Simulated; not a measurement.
A single layer of CrBrCl after relaxation (a trial structure of the 1H type):

```
CELL_PARAMETERS angstrom
3.54733 0.00000 0.00000
-1.77367 3.07208 0.00000
0.00000 0.00000 32.00000
ATOMIC_POSITIONS crystal
Cr 0.00000 0.00000 0.50203
Cl 0.33333 0.66667 0.54894
Br 0.33333 0.66667 0.44903
```

Method: DFT PBE+D3(BJ), scalar-relativistic, plane waves, PAW. Plane waves to 420 eV, a k mesh through Γ of 15×15×1 on the computed 3-atom cell and Gaussian smearing (0.10 eV); collinear spin from starting moments 3.83 0 0 μB. No periodic images along c.

For the sheet, the band gap on the sampled k points is none (metal). The work function is 5.25 eV (top face), 4.90 eV (bottom face). The moment is 4.00 μB per cell and the bader charges (e) is Cr1 1.21, Cl2 -0.65, Br3 -0.56.

The cell holds one magnetic atom, so it can only be ferromagnetic; an antiferromagnetic order may lie lower. Semilocal functionals without U can misjudge the magnetic state of such a slab.

Cost: the PBE+D3(BJ) single point behind this (3 atoms in its input) took 39 s of wall time on 2 threads (processor not recorded). The command was `dft run input.yaml --threads 2 --pin off --max-ram 6144MiB --backend cpu --events-out ev --progress --plain --runs-dir out`. The program was a development build.
